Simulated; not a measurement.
Theory: DFT PBE, scalar-relativistic, plane waves, PAW. All cells share a 420 eV cutoff and Γ-centred k meshes spaced about 0.3 Å⁻¹ or finer (0.25 for metals, 2π included). No spin polarisation.

A search for SiGe5 relaxed 22 candidates briefly (structure types from databases with the species swapped, cells proposed by chemical analogy and random cells on Wyckoff sites, of up to 12 atoms) and refined the best few, then tested the leader with random kicks.

Energies over the elements count from the elements' standard structures at the same level, with no fitted energy shifts.

Problem. What did the search find?

Solution. Space group Imm2 (No. 44), orthorhombic, a = 4.033 Å, b = 12.097 Å, c = 5.705 Å. Around Si lie 4 Ge at 2.43–2.44 Å; Ge on a site of symmetry m is surrounded by 4 Ge at 2.48–2.49 Å; Ge on a second site of symmetry m has 1 Si at 2.43 Å and 3 Ge at 2.48–2.49 Å; Ge on a site of symmetry mm2 has 2 Si at 2.44 Å and 2 Ge at 2.49 Å. It came from a cell proposed by chemical analogy (Imm2). The next of the refined candidates, in P-3m1 (No. 164), is level with it within the noise. Its energy over the elements is +0.008 eV/atom, and it has a gap of 0.13 eV on the mesh. Its phonons weren't computed. With its atoms moved at random it came back.

```cif
data_structure
_symmetry_space_group_name_H-M 'Imm2'
_symmetry_Int_Tables_number 44
_cell_length_a 4.0329
_cell_length_b 12.0975
_cell_length_c 5.7050
_cell_angle_alpha 90.000
_cell_angle_beta 90.000
_cell_angle_gamma 90.000
_cell_volume 278.34
loop_
_atom_site_label
_atom_site_type_symbol
_atom_site_symmetry_multiplicity
_atom_site_Wyckoff_symbol
_atom_site_fract_x
_atom_site_fract_y
_atom_site_fract_z
_atom_site_occupancy
Si1 Si 2 a 0.00000 0.00000 0.99998 1
Ge1 Ge 4 d 0.50000 0.16610 0.49999 1
Ge2 Ge 4 d 0.50000 0.33624 0.74578 1
Ge3 Ge 2 b 0.50000 0.00000 0.75847 1
```

It is the lowest that this search found, not a proven ground state; larger cells weren't tried, and a mixture of other phases may lie lower. Kohn–Sham gaps at this level usually fall short of measured ones. Small gaps are read on the mesh alone, and bands can cross between its points. The runs of the search kept here took about 150 CPU minutes on Arm Neoverse V1, a shared host. Some candidate types were left out of the draw beforehand, so a known form may be missing.
